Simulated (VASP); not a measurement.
# C6H6 in VASP: further runs, part 2 of 2

VASP 6.6.1. The steps go on from the part before.

## (3) Relaxation of the atoms, PBE

The input, INCAR:

```
SYSTEM = HC
PREC = Accurate
ENCUT = 520
EDIFF = 1E-6
ISMEAR = 0
SIGMA = 0.01
LREAL = .FALSE.
LASPH = .TRUE.
NELM = 100
ALGO = Fast
ISIF = 2
LWAVE = .FALSE.
LCHARG = .FALSE.
GGA = PE
IBRION = 2
NSW = 80
EDIFFG = -0.005
```

The input, KPOINTS:

```
Automatic mesh
0
G
  1 1 1
  0 0 0
```

The input, POSCAR:

```
HC
1.0
   14.0000000000      0.0000000000      0.0000000000
    0.0000000000     13.0000000000      0.0000000000
    0.0000000000      0.0000000000     12.0000000000
C H
6 6
Direct
    0.4006005200      0.4926987720      0.5000000037
    0.4444288573      0.5890535894      0.4999999919
    0.5438283369      0.5963548176      0.4999999960
    0.5993994798      0.5073012282      0.5000000005
    0.5555711427      0.4109464108      0.4999999919
    0.4561716625      0.4036451828      0.4999999946
    0.3231568792      0.4870102743      0.5000000204
    0.4011325380      0.6584365899      0.4999999796
    0.5779756590      0.6714263158      0.4999999997
    0.6768431208      0.5129897254      0.5000000129
    0.5988674622      0.3415634099      0.4999999889
    0.4220243408      0.3285736842      0.4999999912
```

Potentials or basis: VASP PAW PBE potentials, release 64 (C, H).

Command:

```
> cat potpaw_PBE.64/C/POTCAR potpaw_PBE.64/H/POTCAR > POTCAR
> mpirun -np 1 vasp_gam > vasp.out
```

OUTCAR:

```text
SYSTEM = HC
   PREC = Accurate
   ENCUT = 520
   EDIFF = 1E-6
   ISMEAR = 0
   LREAL = .FALSE.
   LASPH = .TRUE.
   NELM = 100
   ISIF = 2
   GGA = PE
   IBRION = 2
   NSW = 80
   EDIFFG = -0.005

 ion  position               nearest neighbor table
   1  0.401  0.493  0.500-   7 1.09   6 1.39   2 1.39
   2  0.444  0.589  0.500-   8 1.09   3 1.39   1 1.39
   3  0.544  0.596  0.500-   9 1.09   2 1.39   4 1.39
   4  0.599  0.507  0.500-  10 1.09   5 1.39   3 1.39
   5  0.556  0.411  0.500-  11 1.09   4 1.39   6 1.39
   6  0.456  0.404  0.500-  12 1.09   1 1.39   5 1.39
   7  0.323  0.487  0.500-   1 1.09
   8  0.401  0.658  0.500-   2 1.09
   9  0.578  0.671  0.500-   3 1.09
  10  0.677  0.513  0.500-   4 1.09
  11  0.599  0.342  0.500-   5 1.09
  12  0.422  0.329  0.500-   6 1.09

  LATTYP: Found a simple orthorhombic cell.
[... 191 lines left out ...]
  -------------------------------------------------------------------------------------
  Total        0.9726336      0.9722464     -0.1236044      0.0000311      0.0000000      0.0000000
  in kB        0.7135218      0.7132377     -0.0906759      0.0000228      0.0000000      0.0000000
  external PRESSURE =       0.4453612 kB  Pullay stress =       0.0000000 kB
[... 171 lines left out ...]
--------------------------------------- Ionic step        5  -------------------------------------------

 number of electron      29.9999998 magnetization

 Free energy of the ion-electron system (eV)
  ---------------------------------------------------
  ext. energy  EPLUGINS =         0.00000000
  ---------------------------------------------------
  free energy    TOTEN  =       -76.01829172 eV

  energy without entropy =      -76.01829172  energy(sigma->0) =      -76.01829172

 E-fermi :  -6.0386     XC(G=0):  -0.7640

 val. band max:       -6.0938346283   @ k =   0.0000   0.0000   0.0000
 cond. band min:      -1.0013719071   @ k =   0.0000   0.0000   0.0000
 fundamental gap:      5.0924627212
 Fermi energy:        -6.0386286450

 k-point     1 :       0.0000    0.0000    0.0000
  band No.  band energies     occupation
      1     -20.9496      2.00000
      2     -18.1709      2.00000
      3     -18.1709      2.00000
      4     -14.5566      2.00000
      5     -14.5566      2.00000
      6     -12.6147      2.00000
[... 53 lines left out ...]
  FREE ENERGIE OF THE ION-ELECTRON SYSTEM (eV)
  ---------------------------------------------------
  free  energy   TOTEN  =       -76.0182917211 eV

  energy  without entropy=      -76.0182917211  energy(sigma->0) =      -76.01829172

 reached required accuracy - stopping structural energy minimisation
```

OSZICAR:

```text
N       E                     dE             d eps       ncg     rms          rms(c)
DAV:   1     0.215775386857E+03    0.21578E+03   -0.89454E+03    60   0.824E+02
DAV:   2     0.258936898965E+02   -0.18988E+03   -0.17635E+03    88   0.117E+02
DAV:   3    -0.722475208973E+02   -0.98141E+02   -0.97925E+02    50   0.102E+02
DAV:   4    -0.841261136601E+02   -0.11879E+02   -0.11869E+02    56   0.460E+01
[... 50 lines left out ...]
       N       E                     dE             d eps       ncg     rms          rms(c)
DAV:   1    -0.760182954271E+02   -0.50509E-04   -0.56120E-03    56   0.492E-01    0.201E-02
RMM:   2    -0.760182912729E+02    0.41542E-05   -0.66021E-05    44   0.571E-02    0.123E-02
RMM:   3    -0.760182918546E+02   -0.58169E-06   -0.60907E-05    44   0.386E-02    0.415E-03
RMM:   4    -0.760182917211E+02    0.13351E-06   -0.53440E-06    41   0.163E-02
   5 F= -.76018292E+02 E0= -.76018292E+02  d E =-.127037E-02
```

CONTCAR:

```text
HC
   1.00000000000000
    14.0000000000000000    0.0000000000000000    0.0000000000000000
     0.0000000000000000   13.0000000000000000    0.0000000000000000
     0.0000000000000000    0.0000000000000000   12.0000000000000000
  C               H
     6     6
Direct
     0.4003850051725210    0.4926830910892631    0.5000000037000021
     0.4443086843379667    0.5892464445227182    0.4999999918999976
     0.5439236356581365    0.5965634369861601    0.4999999959999997
     0.5996149946274756    0.5073169091107335    0.5000000005000018
     0.5556913156620334    0.4107535556772852    0.4999999918999976
     0.4560763637418599    0.4034365634138400    0.4999999946000031
     0.3226335461204281    0.4869719014343221    0.5000000204000017
     0.4008399699984803    0.6589055851166842    0.4999999795999983
     0.5782066530201311    0.6719333060688303    0.4999999997000018
     0.6773664538795720    0.5130280982656726    0.5000000129000028
     0.5991600302015161    0.3410944146833123    0.4999999889000009
     0.4217933467798724    0.3280666939311698    0.4999999911999993

  0.00000000E+00  0.00000000E+00  0.00000000E+00
  0.00000000E+00  0.00000000E+00  0.00000000E+00
  0.00000000E+00  0.00000000E+00  0.00000000E+00
  0.00000000E+00  0.00000000E+00  0.00000000E+00
  0.00000000E+00  0.00000000E+00  0.00000000E+00
  0.00000000E+00  0.00000000E+00  0.00000000E+00
  0.00000000E+00  0.00000000E+00  0.00000000E+00
  0.00000000E+00  0.00000000E+00  0.00000000E+00
  0.00000000E+00  0.00000000E+00  0.00000000E+00
  0.00000000E+00  0.00000000E+00  0.00000000E+00
  0.00000000E+00  0.00000000E+00  0.00000000E+00
  0.00000000E+00  0.00000000E+00  0.00000000E+00
```

Run time: 5.9 min. Hardware: 1 thread of Intel Xeon 6975P-C (Granite Rapids), shared host; peak memory 1.8 GiB.

What came out:

```yaml
Free_energy: -76.0183 eV
Energy_gained_by_relaxing: 0.3 meV/atom
Ionic_steps: 5
Gap_between_the_frontier_levels: 5.09 eV
```

Step by step:
```tsv
step	energy change (eV)	largest force (eV/Å)	pressure (GPa)
1	0.0000	0.1483	0.04
2	-0.0013	0.2263	0.01
3	-0.0020	0.1442	0.02
4	-0.0032	0.0266	-0.01
5	-0.0033	0.0012	-0.01
```

Final structure:
```
CELL_PARAMETERS angstrom
14.00000 0.00000 0.00000
0.00000 13.00000 0.00000
0.00000 0.00000 12.00000
ATOMIC_POSITIONS crystal
C 0.40038 0.49268 0.50000
C 0.44431 0.58925 0.50000
C 0.54392 0.59656 0.50000
C 0.59962 0.50732 0.50000
C 0.55569 0.41075 0.50000
C 0.45608 0.40344 0.50000
H 0.32263 0.48697 0.50000
H 0.40084 0.65891 0.50000
H 0.57821 0.67193 0.50000
H 0.67737 0.51303 0.50000
H 0.59916 0.34109 0.50000
H 0.42179 0.32807 0.50000
```

A hybrid or GW would open this gap; PBE tends to underestimate it.
